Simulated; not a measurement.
An ordered 4-atom cell of BiB2As on the zincblende lattice (P-4m2), relaxed with r2SCAN. It is tetragonal, P-4m2 (No. 115); conventional cell a = 3.614 Å, c = 5.173 Å, 16.90 Å³ an atom. As is surrounded by 4 B at 2.13 Å; B is surrounded by 2 As at 2.13 Å and 2 Bi at 2.32 Å; Bi is surrounded by 4 B at 2.32 Å.

```
As B Bi
1.0
     3.61435    0.00000    0.00000
     0.00000    3.61435    0.00000
     0.00000    0.00000    5.17338
As B Bi
1 2 1
Direct
  0.00000 0.00000 0.00000
  0.00000 0.50000 0.78076
  0.50000 0.00000 0.21924
  0.50000 0.50000 0.50000
```

4 runs of a PAW code on this cell differ in the functional (and in the settings that go with it). Levels are in eV from each run's valence top; v1 is the last filled band, c1 the first empty one.

Run A, mean stress -1.8 GPa (compression positive):
```tsv
point	v4	v3	v2	v1	c1	c2
Γ	-4.71	-0.41	0.00	0.00	1.95	2.09
X	-5.43	-5.43	-3.34	-1.29	3.04	4.89
M	-5.08	-4.44	-4.44	-3.76	1.53	2.06
```

Run B, mean stress 0.0 GPa (compression positive):
```tsv
point	v4	v3	v2	v1	c1	c2
Γ	-4.48	-0.44	0.00	0.00	0.86	1.01
X	-5.14	-5.12	-3.19	-1.23	1.83	3.69
M	-4.82	-4.23	-4.23	-3.60	0.49	1.03
```

Run C, mean stress -1.6 GPa (compression positive):
```tsv
point	v4	v3	v2	v1	c1	c2
Γ	-4.64	-0.42	0.00	0.00	1.30	1.44
X	-5.34	-5.33	-3.29	-1.25	2.37	4.22
M	-5.00	-4.38	-4.38	-3.72	0.88	1.40
```

Run D, mean stress +1.7 GPa (compression positive):
```tsv
point	v4	v3	v2	v1	c1	c2
Γ	-4.21	-0.43	0.00	0.00	0.79	0.83
X	-4.88	-4.87	-2.98	-1.15	1.66	3.39
M	-4.53	-3.99	-3.99	-3.39	0.35	0.90
```

**Question.** Match the runs to PBE, r2SCAN, HSE06, PBE0.

**Answer.** A is PBE0, B is r2SCAN, C is HSE06, D is PBE. In order of the gap: PBE 0.35, r2SCAN 0.49, HSE06 0.88, PBE0 1.53 eV.

Values at 0 K without nuclear motion; spin polarisation is off, and the phase may be a hypothetical one.

Spin-orbit coupling is left out; in compounds of Pb, Bi, Tl or Hg it can lower a gap by up to about 1 eV, split its edges or invert the bands.

The program warns that its thresholds are loose for a hybrid's stress.

The meshes of the hybrids are coarse, so their gaps aren't converged to the digits shown.

Wall times with 4 atoms in the input: PBE band structure, 20 s; r2SCAN single point, 27 s; PBE relaxation, 45 s; r2SCAN relaxation, 59 s; HSE06 single point, 4.4 min; PBE0 single point, 16 min. They ran on 2 threads (processor not recorded). This isn't a like-for-like benchmark. The program was a development build.
